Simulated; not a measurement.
# K3B6BrO10 — ¹¹B NMR of the central transition

Cell: a diffraction structure from the COD, its atoms then relaxed with PBE in this cell.

Space group R3m:H (No. 160); a = 10.1252, c = 8.8687 Å, γ = 120.00°.

```csv
site,Wyckoff,site symmetry,x,y,z
K,9b,.m,0.8466,0.6933,0.2154
B4,9b,.m,0.0872,0.1745,0.5457
B7,9b,.m,0.3007,0.1503,0.6608
Br,3a,3m,0.0000,0.0000,0.9990
O11,3a,3m,0.0000,0.0000,0.5538
O12,9b,.m,0.1105,0.8895,0.3880
O15,18c,1,0.2338,0.2349,0.6245
```

One atom of each set is listed; the run and its k-mesh use a cell of 20 atoms with edges of 6.55, 6.55, 6.55 Å.

All values are calculated (DFT, r2SCAN, plane waves and PAW, scalar-relativistic, 500 eV cutoff, Γ-centred 4×4×4 k-points, Fermi–Dirac smearing 0.02 eV), not measured.

¹¹B has I = 3/2 and Q = 40.59 mb (Pyykkö 2018); at 11.7 T its Larmor frequency is ν₀ = 159.9 MHz. Only the quadrupole interaction is simulated: positions count from each site's isotropic chemical shift, and J coupling is left out, as are shift anisotropy and dipolar coupling, which fast spinning averages.

Question: Simulate the second-order pattern (fast magic-angle spinning, Gaussian broadening 0.08 kHz) of site B7 (3 O at 1.37–1.38 Å).

Answer: The calculation gives C_Q = 2.55 MHz and η = 0.06, so ν_Q = 1.28 MHz and the centre of gravity lies at -6.37 ppm (-1.02 kHz).

| offset (kHz) | height |
| --- | --- |
| -2.637 | 0 |
| -2.531 | 3 |
| -2.425 | 5 |
| -2.319 | 5 |
| -2.213 | 6 |
| -2.107 | 6 |
| -2.000 | 6 |
| -1.894 | 6 |
| -1.788 | 7 |
| -1.682 | 15 |
| -1.576 | 74 |
| -1.470 | 62 |
| -1.364 | 46 |
| -1.258 | 41 |
| -1.152 | 39 |
| -1.046 | 38 |
| -0.940 | 39 |
| -0.834 | 41 |
| -0.728 | 44 |
| -0.622 | 51 |
| -0.516 | 67 |
| -0.410 | 100 |
| -0.304 | 32 |
| -0.197 | 0 |

At B7 V_zz stands upright on the plane through its three neighbours (within 5°).

The largest force is 0.3 eV/Å, so the atoms aren't at the calculated equilibrium and relaxing them would move these values.

The run behind this (20 atoms in its input) needed 91 s on one thread of Arm Neoverse V1. The command was `dft run input.yaml --threads 1 --pin off --max-ram 2560MiB --backend cpu --events-out ev --progress --plain --runs-dir out`. The host was shared, so the time is rough. The program was a development build.
